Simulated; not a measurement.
The calculation used DFT PBE, scalar-relativistic, plane waves, PAW. Settings: cutoff 420 eV, Γ-centred meshes spaced at most about 0.3 Å⁻¹, and about 0.25 Å⁻¹ or finer for metals (2π included), Gaussian smearing. No spin polarisation in the final relaxations.

Temperature and zero-point effects are left out. All come from trial cells, and lower structures may exist.

Question: Order these relaxed structures of Zn3SnN2 by energy, lowest first, with the energy over the lowest of them.
A.

```xyz
6
Lattice="5.7037 0.0000 0.0000 -2.8518 4.9395 0.0000 0.0000 0.0000 2.9448" Properties=species:S:1:pos:R:3 pbc="T T T"
Zn    2.8518    0.0000    1.4724
Zn   -1.4259    2.4698    1.4724
Zn    1.4259    2.4698    1.4724
Sn    0.0000    0.0000    0.0000
N     0.0000    3.2930    0.0000
N     2.8518    1.6465    0.0000
```

B.

```xyz
6
Lattice="-2.2973 2.5537 4.3080 2.2973 -2.5537 4.3080 2.2973 2.5537 -4.3080" Properties=species:S:1:pos:R:3 pbc="T T T"
Zn    0.0000    0.0000    4.3080
Zn    0.0000    0.0000    1.9349
Zn    0.0000    0.0000    6.6811
Sn    2.2973    0.0000    0.0000
N     0.0000    2.5537    0.0000
N     0.0000    0.0000    0.0000
```

C.

```xyz
6
Lattice="3.8766 2.2382 3.3596 -3.8766 2.2382 3.3596 0.0000 -4.4763 3.3596" Properties=species:S:1:pos:R:3 pbc="T T T"
Zn   -1.9383   -1.1191    3.3596
Zn    1.9383   -1.1191    3.3596
Zn    0.0000    2.2382    3.3596
Sn    0.0000    0.0000    5.0393
N     0.0000    0.0000    9.5253
N     0.0000    0.0000    0.5534
```

D.

```xyz
6
Lattice="4.5942 0.0000 0.0000 -2.2971 3.9787 0.0000 0.0000 0.0000 7.6147" Properties=species:S:1:pos:R:3 pbc="T T T"
Zn    0.0000    2.6525    3.8073
Zn    2.2971    1.3262    3.8073
Zn    0.0000    0.0000    3.8073
Sn    0.0000    0.0000    0.0000
N     0.0000    0.0000    5.7012
N     0.0000    0.0000    1.9135
```

Answer: C (0 meV/atom), A (125 meV/atom), D (590 meV/atom), B (744 meV/atom). Forms: C R-3m; A P6/mmm; D P6/mmm; B Immm. Counting N atoms around Sn and Zn (those within 1.25 times the shortest such distance or 1.15 times the sum of covalent radii; a plus sign parts nearer from farther groups; the shortest distance is added where it exceeds 1.18 times the sum of covalent radii; a slash parts the counts of unlike sites): C has Zn 2+4 from 3.6 Å, Sn 14+2 from 4.5 Å; A has Zn 4, Sn 6 from 3.3 Å; D has Zn 2/6 from 3.3 Å, Sn 2; B has Zn 1/2 from 2.3 Å, Sn 2. C holds N–N pairs as short as in free N₂ molecules (shortest 1.11 Å) (bonds between like non-metal atoms; other contacts aren't counted). Even the lowest lies +0.42 eV/atom against the elements.

Cells relaxed within their symmetry can be saddle points. Some types were kept out of the candidates beforehand, so the set may lack a known form.

Cost: 4 of the runs behind this (PBE cell relaxation; inputs of 6 atoms) took 38 s to 6.3 min of wall time each, on one thread of Intel Xeon Platinum 8375C (Ice Lake). Launch command: `dft run input.yaml --threads 1 --pin off --max-ram 2560MiB --backend cpu --events-out ev --progress --plain --runs-dir out`. The hosts were shared, so the times are rough. The program was a development build.
